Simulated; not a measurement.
# Settings compared: MnSe

Launch command:

```bash
dft run input.yaml --threads 1 --pin off --max-ram 2560MiB --backend cpu --events-out ev --progress --plain --runs-dir out
```

The input file (plane waves):

```yaml
crystal:
  lattice:
    - [2.80844072, 2.80844072, 0.0]
    - [-2.80844072, 2.80844072, 0.0]
    - [0.0, 0.0, 5.61688144]
  atoms:
    - { symbol: Mn, position: [0.0, 0.0, 0.0], spin: 4.6 }
    - { symbol: Mn, position: [0.5, 0.5, 0.5], spin: -4.6 }
    - { symbol: Se, position: [0.0, 0.0, 0.5] }
    - { symbol: Se, position: [0.5, 0.5, 0.0] }
kpoints:
  mp_grid: { grid: [5, 5, 3], shift: [0, 0, 0] }
magnetization:
  spin_polarized: true
scf:
  occupations: { method: gaussian, width: 0.0239 }
hamiltonian:
  pseudopotentials: { kind: paw }
  xc: pbe
  hubbard:
    sites: [{ species: Mn, l: d, u_eff: 3.12 }]
    projectors: all-electron-ortho-atomic
basis:
  ecutwfc: 420
output:
  forces: true
  stress: true
  eigenvalues: true
  write_density: true
  write_potential: true
  elf: true
  volumetric_format: npy
relax:
  max_steps: 40
  cell: {}
```

Origin of the cell: a known structure type with other elements, at an estimated volume, so it need not be a known compound.

Output of this run (shortened):

```
SCF iter   1: F=—  HF=-18740.386776 eV  Δρ=1.06e-1  dr2=4.16e1  dr2_m=5.85e-1  M=0.000 μB ∫|m|=7.614 μB
SCF iter   2: F=—  HF=-18735.940324 eV  Δρ=3.03e-2  dr2=5.84e-1  dr2_m=5.77e-1  M=0.000 μB ∫|m|=9.574 μB  defer=124
SCF iter   3: F=—  HF=-18735.856737 eV  Δρ=1.11e-2  dr2=2.80e-1  dr2_m=9.02e-3  M=0.000 μB ∫|m|=9.664 μB  defer=126
SCF iter   4: F=—  HF=-18735.875903 eV  Δρ=3.33e-3  dr2=1.31e-2  dr2_m=6.16e-3  M=0.000 μB ∫|m|=9.745 μB  defer=126
SCF iter   5: F=—  HF=-18735.907645 eV  Δρ=2.62e-3  dr2=1.35e-2  dr2_m=3.09e-3  M=0.000 μB ∫|m|=9.758 μB  defer=126
[… 2 lines left out …]
SCF iter   8: F=—  HF=-18735.945140 eV  Δρ=5.89e-5  dr2=1.47e-5  dr2_m=1.15e-7  M=0.000 μB ∫|m|=9.786 μB  defer=126
SCF iter   9: F=—  HF=-18735.945156 eV  Δρ=3.08e-5  dr2=2.20e-6  dr2_m=1.60e-7  M=0.000 μB ∫|m|=9.786 μB  defer=126
SCF iter  10: F=-18735.945158 eV  HF=-18735.945158 eV  Δρ=5.29e-6  dr2=6.58e-8  dr2_m=1.61e-9  M=0.000 μB ∫|m|=9.786 μB
SCF iter  11: F=-18735.945158 eV  HF=-18735.945158 eV  Δρ=3.44e-6  dr2=1.41e-8  dr2_m=1.20e-9  M=0.000 μB ∫|m|=9.786 μB
SCF iter  12: F=-18735.945158 eV  HF=-18735.945158 eV  Δρ=8.52e-7  dr2=1.91e-9  dr2_m=5.32e-11  M=0.000 μB ∫|m|=9.786 μB
relax step   1: F+E_penalty+E_count = -18735.945158 eV  Δ(F+E_penalty+E_count) = +0.000e0 eV  max|allowed force component| = 0.0 eV/Å  Δτ_max = 0.0000 Å  P = -2.589 GPa  Ω = 88.604 Å³  (12 SC […]
relax step   2: F+E_penalty+E_count = -18735.962612 eV  Δ(F+E_penalty+E_count) = -1.745e-2 eV  max|allowed force component| = 0.0 eV/Å  Δτ_max = 0.0000 Å  P = +2.085 GPa  Ω = 82.276 Å³  energ […]
relax step   3: F+E_penalty+E_count = -18735.977894 eV  Δ(F+E_penalty+E_count) = -1.528e-2 eV  max|allowed force component| = 0.0 eV/Å  Δτ_max = 0.0000 Å  P = -0.139 GPa  Ω = 84.982 Å³  energ […]
relax step   4: F+E_penalty+E_count = -18735.978022 eV  Δ(F+E_penalty+E_count) = -1.285e-4 eV  max|allowed force component| = 0.0 eV/Å  Δτ_max = 0.0000 Å  P = -0.006 GPa  Ω = 84.807 Å³  energ […]
relax step   5: F+E_penalty+E_count = -18735.977083 eV  Δ(F+E_penalty+E_count) = +9.389e-4 eV  max|allowed force component| = 0.0 eV/Å  Δτ_max = 0.0000 Å  P = -0.000 GPa  Ω = 84.807 Å³  stress off target by 3.13e-2 GPa […]
SCF 1 converged in 11 iterations: F = -18735.977083 eV  dr2 = 2.59e-8
a single-point calculation of the run's input, under the relaxation's own `scf.mixing.negative_modes` where the relaxation goes by `scf.lower_state_search: light` itself or types `scf.max_ite […]
SCF converged after 7 iterations
Magnetization: 0.0000 μB (31.0000 up, 31.0000 down)
Absolute magnetization: 9.7394 μB (∫|ρ↑−ρ↓|, with the PAW one-centre terms)
Spin contamination: 5.0009 ħ² per cell (⟨S²⟩ above its minimum at these occupations)
Per-site moments (μB) at R_I (Å): [(4.548958, 1.141030), (-4.548958, 1.141030), (-0.028524, 1.141030), (0.028524, 1.141030)]
Free energy (F): -18735.977083 eV
Harris-Foulkes:  -18735.977083 eV  (|F-HF|=3.64e-12)
Internal energy: -18735.977083 eV  (E = F + TS)
E sigma→0 (E₀):  -18735.977083 eV
Fermi energy:    10.314617 eV
--- Per-component energies (eV) ---
  E_band       = -1356.526448
  E_kinetic    = 831.348500
  E_local      = -9009.207723  (includes V_loc(G=0)·N_el)
  E_nonlocal   = -685.575612
  E_hartree    = 4090.116894
  E_xc         = -429.233469
  E_vxc        = -478.534246  (∫ρ·V_xc dr)
  E_hubbard    = 0.891682  (on-site DFT+U / exact-exchange correction)
  E_vhub       = -14.657569  (the Hubbard potential's part of the band-sum identity)
  E_paw        = -6436.828525  (= ΣΔE_a)
  E_vpaw       = -180.132422  (= ΣTr[D̂ρ^β])
  E_aug_tail   = -0.001125  (compensation charges beyond the density's cutoff)
  E_ewald      = -7097.487707
  E_smearing   = -0.000000  (= −TS)
  Σ components = -18735.977083   (vs F -18735.977083, Δ=0.00e0)
--- Forces (eV/Å), atoms counted from 1 ---
  atom   1  Mn    -0.000000    -0.000000     0.000000
  atom   2  Mn    -0.000000    -0.000000     0.000000
  atom   3  Se    -0.000000     0.000000     0.000000
  atom   4  Se    -0.000000     0.000000     0.000000
  max |Σ_I F_I| component: 0.0 eV/Å
--- Stress (GPa, compression-positive) ---
       -0.016322       0.000000       0.000000
        0.000000      -0.016322       0.000000
        0.000000       0.000000       0.031314
  P = ⅓ Tr σ = -0.0004 GPa (-0.004 kbar)
--- Relaxed structure (4 steps of the walk, 4 accepted, 1 SCFs on fresh bases) ---
  F+E_penalty+E_count = -18735.977083 eV   max|allowed force component| = 0.0 eV/Å   (the final SCF, on the basis selected at the relaxed cell)
  cell:  # Å, volume = 84.8066 Å³
    - [2.766133, 2.766133, 0.0]
    - [-2.766133, 2.766133, 0.0]
    - [0.0, 0.0, 5.541835]
  atoms:
    - { symbol: Mn, position: [0.0, 0.0, 0.0] }
    - { symbol: Mn, position: [0.500000, 0.500000, 0.500000] }
    - { symbol: Se, position: [0.0, 0.0, 0.500000] }
    - { symbol: Se, position: [0.500000, 0.500000, 0.0] }
```

The same input was run again with these changes:

1. `relax.f_tol` default → 0.005; `relax.max_displacement` default → 0.3; `hamiltonian.pseudopotentials` { kind: paw } → { kind: nc }
2. `basis.ecutrho_ratio` default → 12
3. `basis.ecutrho_ratio` default → 6
4. `kpoints.mp_grid.grid` [5, 5, 3] → [0, 5, 3]; `scf.max_iter` default → 80

```json
{"run": "base", "end": "converged", "SCF iterations": "48", "volume (Å³/atom)": "21.20", "max force component (eV/Å)": "0.000", "moment (μB)": "0.00", "ΔE(σ→0) (meV/atom)": "0"}
{"run": "1", "end": "relaxation steps ran out", "SCF iterations": "287", "volume (Å³/atom)": "–", "max force component (eV/Å)": "–", "moment (μB)": "–", "ΔE(σ→0) (meV/atom)": "–"}
{"run": "2", "end": "converged", "SCF iterations": "48", "volume (Å³/atom)": "21.20", "max force component (eV/Å)": "0.000", "moment (μB)": "0.00", "ΔE(σ→0) (meV/atom)": "0.01"}
{"run": "3", "end": "converged", "SCF iterations": "48", "volume (Å³/atom)": "21.20", "max force component (eV/Å)": "0.000", "moment (μB)": "0.00", "ΔE(σ→0) (meV/atom)": "0.01"}
{"run": "4", "end": "input refused", "SCF iterations": "0", "volume (Å³/atom)": "–", "max force component (eV/Å)": "–", "moment (μB)": "–", "ΔE(σ→0) (meV/atom)": "–"}
```

Energies are compared only where functional, datasets, charge and starting cell are the same.

Caveats of the base run: one start, so the magnetic state may not be the lowest; the end state was compared with a single point and may differ; the relaxation held the start's symmetry, so the end may be a saddle point.

Time of the base run: 45 s on 1 thread of AMD EPYC 7R43 64-Core Processor (Zen 3), with other jobs on the host, peak memory 0.52 GiB, from the program's own first density.
